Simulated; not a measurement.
The cell is an ordered 8-atom cell of GaBSb2 on the zincblende lattice (Cm); cell and atoms were relaxed with r2SCAN. It is monoclinic, Cm (No. 8); conventional cell a = 13.245 Å, b = 3.997 Å, c = 7.044 Å, β = 99.5°, 22.99 Å³ an atom. B is surrounded by 4 Sb at 2.30–2.37 Å; Ga is surrounded by 4 Sb at 2.59–2.63 Å; B is surrounded by 4 Sb at 2.29–2.37 Å; Ga is surrounded by 4 Sb at 2.58–2.64 Å; Sb is surrounded by 2 B at 2.37 Å and 2 Ga at 2.62–2.63 Å; Sb is surrounded by 2 B at 2.31 Å and 2 Ga at 2.59 Å; Sb is surrounded by 3 B at 2.30–2.37 Å and 1 Ga at 2.64 Å; Sb is surrounded by 1 B at 2.29 Å and 3 Ga at 2.58–2.61 Å.

```cif
data_structure
_symmetry_space_group_name_H-M 'Cm'
_symmetry_Int_Tables_number 8
_cell_length_a 13.2449
_cell_length_b 3.9974
_cell_length_c 7.0445
_cell_angle_alpha 90.000
_cell_angle_beta 99.505
_cell_angle_gamma 90.000
_cell_volume 367.85
loop_
_atom_site_label
_atom_site_type_symbol
_atom_site_symmetry_multiplicity
_atom_site_Wyckoff_symbol
_atom_site_fract_x
_atom_site_fract_y
_atom_site_fract_z
_atom_site_occupancy
B1 B 2 a 0.00315 0.00000 0.01723 1
Ga1 Ga 2 a 0.49667 0.00000 0.49585 1
B2 B 2 a 0.24546 0.50000 0.23588 1
Ga2 Ga 2 a 0.25370 0.00000 0.75628 1
Sb1 Sb 2 a 0.45337 0.00000 0.84765 1
Sb2 Sb 2 a 0.42225 0.50000 0.28361 1
Sb3 Sb 2 a 0.17951 0.00000 0.08169 1
Sb4 Sb 2 a 0.19589 0.50000 0.53182 1
```

3 runs of the program on this cell differ in the functional (and in the settings that go with it). Levels are in eV from each run's valence top; v1 is the last filled band, c1 the first empty one.

Run A, mean stress +1.7 GPa (compression positive):

| point | v5 | v3 | v1 | c1 | c2 | c3 |
| --- | --- | --- | --- | --- | --- | --- |
| Γ | -1.82 | -0.49 | 0.00 | 0.14 | 0.47 | 1.29 |
| C | -3.77 | -2.90 | -1.83 | 1.21 | 1.37 | 1.79 |
| Y₂ | -1.77 | -1.24 | -0.55 | 0.16 | 0.34 | 0.61 |
| M₂ | -2.68 | -2.34 | -0.50 | 0.58 | 0.95 | 1.66 |

Run B, mean stress 0.0 GPa (compression positive):

| point | v5 | v3 | v1 | c1 | c2 | c3 |
| --- | --- | --- | --- | --- | --- | --- |
| Γ | -1.91 | -0.49 | 0.00 | 0.33 | 0.70 | 1.53 |
| C | -3.92 | -3.04 | -1.93 | 1.42 | 1.59 | 2.03 |
| Y₂ | -1.86 | -1.29 | -0.60 | 0.31 | 0.51 | 0.84 |
| M₂ | -2.80 | -2.42 | -0.55 | 0.74 | 1.14 | 1.87 |

Run C, mean stress -0.5 GPa (compression positive):

| point | v5 | v3 | v1 | c1 | c2 | c3 |
| --- | --- | --- | --- | --- | --- | --- |
| Γ | -1.94 | -0.48 | 0.00 | 0.76 | 1.18 | 1.93 |
| C | -4.05 | -3.12 | -1.95 | 1.78 | 1.96 | 2.45 |
| Y₂ | -1.88 | -1.29 | -0.60 | 0.71 | 0.92 | 1.19 |
| M₂ | -2.85 | -2.45 | -0.55 | 1.14 | 1.60 | 2.30 |

Question: Match the runs to PBE, r2SCAN, HSE06.

Answer: A is PBE, B is r2SCAN, C is HSE06. In order of the gap: PBE 0.14, r2SCAN 0.31, HSE06 0.67 eV. The stress vanishes for r2SCAN, which relaxed the cell.

The calculation is spin-unpolarised, and the structure need not be a phase that has been made.

Spin-orbit coupling is left out, which matters wherever the heavy atoms make up the band edges.

The program warns that its thresholds are loose for a hybrid's stress.

The meshes of the hybrids are coarse, so their gaps aren't converged to the digits shown.

Wall-clock times with 8 atoms in the input: PBE band structure, 48 s; r2SCAN single point, 55 s; PBE relaxation, 2.6 min; r2SCAN relaxation, 4.2 min; HSE06 single point, 9.1 min. They ran on 4 threads of Intel Xeon at 2.5 GHz (Skylake/Cascade Lake). Launch command: `dft run input.yaml --threads 4 --pin off --max-ram 6451MiB --backend cpu --events-out ev --progress --plain --runs-dir out`. This isn't a like-for-like benchmark. The hosts were shared with other jobs. The program was a development build.
